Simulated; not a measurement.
Mg7FeF16: reading a single point

```xyz
24
Lattice="4.6586 4.6586 0.0000 -4.6586 4.6586 0.0000 0.0000 0.0000 6.1494" Properties=species:S:1:pos:R:3 pbc="T T T"
Fe    0.0000    0.0000    0.0000
Mg    0.0000    0.0000    3.0747
Mg    0.0000    4.6586    0.0000
Mg    0.0000    4.6586    3.0747
Mg    2.3293    2.3293    1.5373
Mg    2.3293    2.3293    4.6120
Mg   -2.3293    2.3293    1.5373
Mg   -2.3293    2.3293    4.6120
F     1.4162    1.4162    0.0000
F     1.4162    1.4162    3.0747
F     1.4162    6.0748    0.0000
F     1.4162    6.0748    3.0747
F     3.2424    3.2424    0.0000
F     3.2424    3.2424    3.0747
F    -1.4162    3.2424    0.0000
F    -1.4162    3.2424    3.0747
F    -0.9131    5.5717    1.5373
F    -0.9131    5.5717    4.6120
F    -0.9131    0.9131    1.5373
F    -0.9131    0.9131    4.6120
F     0.9131    3.7455    1.5373
F     0.9131    3.7455    4.6120
F    -3.7455    3.7455    1.5373
F    -3.7455    3.7455    4.6120
```

Method: PBE, with U_eff = 6.87 eV on Fe d (all-electron-ortho-atomic projectors), collinear spin; PAW, plane waves to 420 eV, 3×3×3 (shifted by 0.5, 0.5, 0.5 steps) mesh, fermi-dirac occupations (width 0.0395 eV), atoms fixed.

Magnetic state (reached from a saved solution, and it need not be the lowest): Fe1 up.

Problem. Metal or insulator? Give the gap.

Solution. The gap on the k mesh is 5.69 eV; the mesh may miss the band edges, so the true gap of this level can be smaller.

Problem. Give the Bader charges.

Solution. Bader charges in e: Mg +1.78, Fe +1.59, F -0.89 to -0.86. In the mean Mg gives up most and F takes most.

Problem. Describe some of the short contacts.

Solution. Fe–F at 2.00 Å: least valence density 0.49 e/Å³ and ELF 0.10 there. Mg–F at 2.00 Å: least valence density 0.27 e/Å³ and ELF 0.05 there, a closed-shell (ionic or weak) contact. These are pseudo-fields; inside the PAW spheres they differ from the all-electron ones.

Problem. What does the stress say?

Solution. The pressure is 4.9 GPa (compression positive), so with the atoms held at these fractions the cell would first expand; the forces are large, so a full relaxation may end otherwise. The principal stresses 4.4, 4.5, 5.8 GPa differ, so its shape would change too.

Origin: a cell with a point defect, so it need not be a known compound. Caveats: an odd or shifted mesh can miss the band edges, so this level's true gap may be smaller; gaps of Fe, Co and Ni magnets come out low on these datasets.

The run behind this (24 atoms in its input) needed 44 s (wall time) on 4 threads (processor not recorded). The program was a development build.
